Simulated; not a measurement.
Level of theory: DFT PBE, scalar-relativistic, plane waves, PAW. All cells share a 420 eV cutoff and Γ-centred k meshes spaced at most about 0.3 Å⁻¹ (about 0.25 or finer for metals, 2π included). No spin polarisation.

Temperature and zero-point effects are left out.

Two forms of Tl4Te were relaxed alike.

A.

```xyz
5
Lattice="4.0934 -5.2368 0.0000 4.0934 5.2368 0.0000 0.0000 0.0000 4.4019" Properties=species:S:1:pos:R:3 pbc="T T T"
Tl    4.0934   -3.1070    2.2009
Tl    1.7787    0.0000    0.0000
Tl    6.4080    0.0000    0.0000
Tl    4.0934    3.1070    2.2009
Te    4.0934    0.0000    2.2009
```

B.

```xyz
5
Lattice="2.8324 1.6353 6.1652 -2.8324 1.6353 6.1652 0.0000 -3.2706 6.1652" Properties=species:S:1:pos:R:3 pbc="T T T"
Tl    0.0000    0.0000    1.9399
Tl    0.0000    0.0000   16.5558
Tl    0.0000    0.0000   12.4639
Tl    0.0000    0.0000    6.0318
Te    0.0000    0.0000    9.2479
```

Task: Which would you expect to be lower, and how large is the difference?

Result: B is lower, by 79 meV/atom. A has space group Cmmm (No. 65), 37.7 Å³/atom and no gap on its mesh; B has space group R-3m (No. 166), 34.3 Å³/atom and no gap. Counting Tl atoms around Te (those within 1.25 times the shortest such distance or 1.15 times the sum of covalent radii), A has Te 6 and B has Te 8. The denser one is the lower, and pressure would at first widen the difference. In A, around Tl on a site of symmetry m2m lie 1 Te at 3.11 Å and 4 Tl at 3.54 Å; around Tl on a site of symmetry 2mm lie 2 Te at 3.19 Å and 5 Tl at 3.54–3.56 Å; Te has 6 Tl at 3.11–3.19 Å. In B, Tl on its first site is surrounded by 3 Te at 3.46 Å and 11 Tl at 3.74–4.09 Å; Tl on its second site has 1 Te at 3.22 Å, 3 Tl at 3.28 Å, 6 Tl at 3.74–3.87 Å and 1 Tl at 4.09 Å; around Te lie 2 Tl at 3.22 Å and 6 Tl at 3.46 Å. Both come from invented guesses.

These runs have no spin–orbit coupling, which can matter for Te and Tl. Cells relaxed within their symmetry can be saddle points.
